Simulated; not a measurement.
NaFeO2-type RbLuSe2

Computed with an electronic-structure code (plane waves, PAW, 420 eV cutoff): PBE, scalar-relativistic, no spin polarisation, Γ-centred 10×10×10 mesh, 0.05 eV Gaussian smearing. The datasets are the program's generated set soft_2.

```yaml
crystal:
  lattice:
    - [2.08442, 1.20344, 7.97645]
    - [-2.08442, 1.20344, 7.97645]
    - [0.00000, -2.40689, 7.97645]
  atoms:
    - { symbol: Rb, position: [0.50000, 0.50000, 0.50000] }
    - { symbol: Lu, position: [0.00000, 0.00000, 0.00000] }
    - { symbol: Se, position: [0.26915, 0.26915, 0.26915] }
    - { symbol: Se, position: [0.73085, 0.73085, 0.73085] }
```

The start was a prototype's sites filled with these elements; the Crystallography Open Database holds the compound in this structure.

Cell and atoms are those of this level's equilibrium.

The cell has space group R-3m (read at 0.01 Å). In it the stress is 0.01, 0.01, 0.02, 0.00, 0.00, 0.00 GPa and the largest force component 0.002 eV/Å. Each change below starts from this cell, without further relaxation. Stress is in GPa, positive in compression, in the order xx, yy, zz, yz, xz, xy; energies are counted from the cell above.

Q: One atom was moved along a Cartesian axis, and these forces appeared. Which atom, and about how far?
| atom | Fx (eV/Å) | Fy | Fz |
| --- | --- | --- | --- |
| Rb1 | 0.000 | 0.000 | 0.008 |
| Lu2 | 0.000 | 0.000 | 0.077 |
| Se3 | 0.000 | 0.000 | 0.036 |
| Se4 | 0.000 | 0.000 | -0.120 |

A: Atom 4 (Se) is moved by 0.02 Å along z; the energy changes by 1.2 meV per cell.

Q: What happens when atom 4 (Se) is moved by 0.20 Å along x?

A: The energy changes by 68.3 meV per cell, and the force on it along the shift is -0.690 eV/Å (−F/u = 3.45 eV/Å²). Stress: 0.33, 0.17, 0.47, 0.32, -1.23, -0.32. The gap on the mesh goes from 1.99 eV to 1.94 eV.
```tsv
atom	Fx (eV/Å)	Fy	Fz
Rb1	0.107	0.020	0.033
Lu2	0.378	-0.115	-0.160
Se3	0.205	-0.005	-0.004
Se4	-0.690	0.099	0.132
```
In a harmonic crystal the energy would rise by −½F·u = ½ × 3.45 × 0.20² eV = 69.0 meV, which matches.

Q: What stress follows from an engineering strain of 2 % in zz, atoms carried along?

A: -0.52, -0.52, -1.51, 0.00, 0.00, 0.00 GPa; the energy changes by 11.3 meV per cell. The gap on the mesh goes from 1.99 eV to 1.97 eV.
| atom | Fx (eV/Å) | Fy | Fz |
| --- | --- | --- | --- |
| Rb1 | 0.000 | 0.000 | 0.000 |
| Lu2 | 0.000 | 0.000 | 0.000 |
| Se3 | 0.000 | 0.000 | 0.115 |
| Se4 | 0.000 | 0.000 | -0.115 |
The change of the stress over the strain gives a clamped-atom stiffness of about 77 GPa for this component, a secant value that lies under the elastic constant in tension and over it in compression, by several per cent for each per cent of strain.
In a harmonic crystal the energy would rise by V(½Cε² − σ₀ε), with σ₀ the stress of the unstrained cell, = 11.2 meV, which matches.

Q: What stress follows from an engineering strain of -2 % in zz, atoms carried along?

A: 0.63, 0.63, 1.65, 0.00, 0.00, 0.00 GPa; the energy changes by 12.4 meV per cell.
| atom | Fx (eV/Å) | Fy | Fz |
| --- | --- | --- | --- |
| Rb1 | 0.000 | 0.000 | 0.000 |
| Lu2 | 0.000 | 0.000 | 0.000 |
| Se3 | 0.000 | 0.000 | -0.109 |
| Se4 | 0.000 | 0.000 | 0.109 |
The change of the stress over the strain gives a clamped-atom stiffness of about 81 GPa for this component, a secant value that lies under the elastic constant in tension and over it in compression, by several per cent for each per cent of strain.
In a harmonic crystal the energy would rise by V(½Cε² − σ₀ε), with σ₀ the stress of the unstrained cell, = 12.5 meV, which matches.

Q: All atoms and the cell are disturbed at random:
```xyz
4
Lattice="2.0762 1.2559 7.9828 -2.0304 1.2467 7.9723 0.0148 -2.4104 7.9636" Properties=species:S:1:pos:R:3 pbc="T T T"
Rb    0.0178   -0.0161   12.1308
Lu    0.0297    0.0988    0.0271
Se   -0.1794   -0.0595    6.4360
Se    0.2226    0.1149   17.2841
```
Give the energy change, the stress and the forces.

A: 418.4 meV per cell; stress 3.41, 1.80, 3.28, -0.12, -2.88, -1.33 GPa. The gap on the mesh goes from 1.99 eV to 1.91 eV.
| atom | Fx (eV/Å) | Fy | Fz |
| --- | --- | --- | --- |
| Rb1 | -0.105 | -0.025 | -0.400 |
| Lu2 | 0.562 | -0.612 | -0.718 |
| Se3 | 0.801 | 0.427 | -0.400 |
| Se4 | -1.259 | 0.210 | 1.518 |

Q: All atoms and the cell are disturbed at random:
```
CELL_PARAMETERS angstrom
2.04453 1.23999 8.02255
-2.14709 1.21302 8.05342
-0.07464 -2.43029 8.03456
ATOMIC_POSITIONS crystal
Rb 0.51184 0.47675 0.51747
Lu 0.96431 0.00214 0.00966
Se 0.27614 0.25943 0.26554
Se 0.74770 0.76167 0.70733
```
Give the energy change, the stress and the forces.

A: 489.6 meV per cell; stress 0.01, -1.61, -2.63, 0.36, 1.11, 0.33 GPa. The gap on the mesh goes from 1.99 eV to 1.42 eV.
```tsv
atom	Fx (eV/Å)	Fy	Fz
Rb1	-0.117	0.144	-0.394
Lu2	0.439	0.255	2.203
Se3	-0.486	-0.217	-0.080
Se4	0.164	-0.183	-1.730
```

Kohn–Sham gaps of semilocal functionals lie under measured ones, often by a third or more. Spin–orbit coupling, which matters for such heavy elements, is left out.

The forces point to stiff Lu–Se slabs held together by softer Rb layers. When one Se sublattice shifts, whether along x or z, Lu takes up the largest share of the opposing force and Rb the smallest. This fits short, polar bonds to trivalent Lu, with some covalent Se 4p–Lu 5d mixing, against longer, mainly ionic contacts to large, monovalent Rb.

The response to zz strain shows the same contrast. Under tension the Se atoms are driven back towards the Lu planes, and under compression away from them. Relaxation would therefore shift much of the strain into the Rb layers and bring the stiffness below the 77 and 81 GPa found here.

Se is also harder to move along z than along x, although the Lu–Se bonds lean towards the plane. Bond stretching alone would favour the opposite order, so electrostatic and angular forces probably matter too. The drop of the gap to 1.42 eV in one random distortion cannot be assigned to a particular strain or displacement, since both act together.

Time and hardware: 7 timed runs behind this (PBE single point; inputs of 4 atoms) took 7.3 to 57 s of wall time each (median 44 s), on 2 threads of Intel Xeon 6975P-C (Granite Rapids). Launch command: `dft run input.yaml --threads 2 --pin off --max-ram 2662MiB --backend cpu --events-out ev --progress --plain --runs-dir out`. The hosts were shared, so the times are rough. The program was a development build.
